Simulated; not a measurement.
Method: PBE, no spin polarisation; PAW, plane waves to 420 eV, 6×6×6 Γ-centred mesh, fermi-dirac occupations (width 0.1027 eV), atoms fixed.

Computed maps in the lattice plane spanned by b (left to right, 4.84 Å, 15 points from zero) and c (bottom to top, 4.84 Å, 15 points from zero), 60° apart, at height 0.374 along a. The fields are smooth PAW ones with compensation charges, not the true ones near nuclei.

Valence density. Digits on a logarithmic scale: 0 up to 0.03 e/Å³, each further digit a factor of 1.6, 9 from 1.3 e/Å³ up:
```
446999996544444
445799999544454
444589999654444
444568999654444
445556677655544
455666666666655
556899865679996
756999986679999
966899998669999
986699999668999
986679999656899
976566898655579
666666666554456
556788655544444
456999975444444
```

**Question.** The cell is YbCu4Pd. Which atoms lie within 0.2 Å of this plane, and where (fractions of b and c)?

**Answer.** Cu at (0.37, 0.37), Cu at (0.37, 0.88), Cu at (0.88, 0.37). The whole cell:
```
CELL_PARAMETERS angstrom
0.00000 3.42183 3.42183
3.42183 0.00000 3.42183
3.42183 3.42183 0.00000
ATOMIC_POSITIONS crystal
Cu 0.37413 0.37413 0.37413
Cu 0.87761 0.37413 0.37413
Cu 0.37413 0.37413 0.87761
Cu 0.37413 0.87761 0.37413
Pd 0.00000 0.00000 0.00000
Yb 0.75000 0.75000 0.75000
```

Origin: a known structure type with other elements, at an estimated volume, so it need not be a known compound. Caveats: no spin polarisation, so a magnetic state may lie lower; f levels without a U or exact exchange are poorly placed.

Run time: the run behind this (6 atoms in its input) took 53 s (wall time) on one thread (processor not recorded). The program was a development build.
